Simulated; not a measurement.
Theory: DFT PBE, scalar-relativistic, plane waves, PAW. All cells share a 420 eV cutoff and Γ-centred k meshes spaced at most about 0.3 Å⁻¹ (about 0.25 or finer for metals, 2π included). No spin polarisation.

These are static total energies at zero pressure.

Two forms of Si3B4 were relaxed alike.

1.

```
CELL_PARAMETERS angstrom
4.84278 0.00000 0.00000
0.00000 4.84278 0.00000
0.00000 0.00000 4.84278
ATOMIC_POSITIONS crystal
Si 0.00000 0.00000 0.50000
Si 0.50000 0.00000 0.00000
Si 0.00000 0.50000 0.00000
B 0.15440 0.15440 0.84560
B 0.84560 0.84560 0.84560
B 0.15440 0.84560 0.15440
B 0.84560 0.15440 0.15440
```

2.

```
CELL_PARAMETERS angstrom
0.00000 4.39113 4.39113
4.39113 0.00000 4.39113
4.39113 4.39113 0.00000
ATOMIC_POSITIONS crystal
Si 0.50000 0.00000 0.50000
Si 0.50000 0.00000 0.00000
Si 0.00000 0.00000 0.50000
Si 0.00000 0.50000 0.00000
Si 0.00000 0.50000 0.50000
Si 0.50000 0.50000 0.00000
B 0.89361 0.31918 0.89361
B 0.10639 0.10639 0.10639
B 0.89361 0.89361 0.89361
B 0.68082 0.10639 0.10639
B 0.89361 0.89361 0.31918
B 0.31918 0.89361 0.89361
B 0.10639 0.10639 0.68082
B 0.10639 0.68082 0.10639
```

Question: Which would you expect to be lower, and how large is the difference?

Answer: Cell 1 is lower, by 58 meV/atom. Cell 1 has space group P-43m (No. 215), 16.2 Å³/atom and no gap on its mesh; cell 2 has space group Fm-3m (No. 225), 12.1 Å³/atom and no gap. Cell 2 holds B–B units of three or more atoms (shortest 1.87 Å); in cell 1 the shortest B–B distance is 2.11 Å, near bonding range too. The lower one is the more open, so pressure narrows the difference. Even the lower one lies +0.69 eV/atom against the reference forms of the elements (uncorrected), so neither is stable at this level. In cell 1, Si has 4 B at 1.98 Å; around B lie 3 Si at 1.98 Å and 3 B at 2.11 Å. In cell 2, around Si lie 4 B at 2.01 Å; B is surrounded by 3 B at 1.87 Å and 3 Si at 2.01 Å. Both come from invented guesses.

Cells relaxed within their symmetry can be saddle points.

The lower energy of cell 1 does not follow from closer boron contacts, since its B–B distances are the longer ones and its Si–B distances are nearly the same as in cell 2. The geometry at silicon probably matters more: its four boron neighbours form a distorted tetrahedron in cell 1 but a planar rectangle in cell 2, which suits sp³ bonding poorly. The denser cell also confines boron to cubes with right-angled contacts.

Both frameworks are electron-poor. Ordinary two-centre Si–B bonds would already use all the valence electrons, so any B–B bonding must draw on the same supply, consistent with the stretched B–B contacts. Known silicon borides ease this shortage through multicentre bonding in boron icosahedra, which neither cell contains; this suggests why both lie so far above the elements. With a volume difference this large and an energy difference of only 58 meV/atom, modest compression could reverse the order. The unfavourable energies count against these two frameworks, not against every arrangement at this composition.
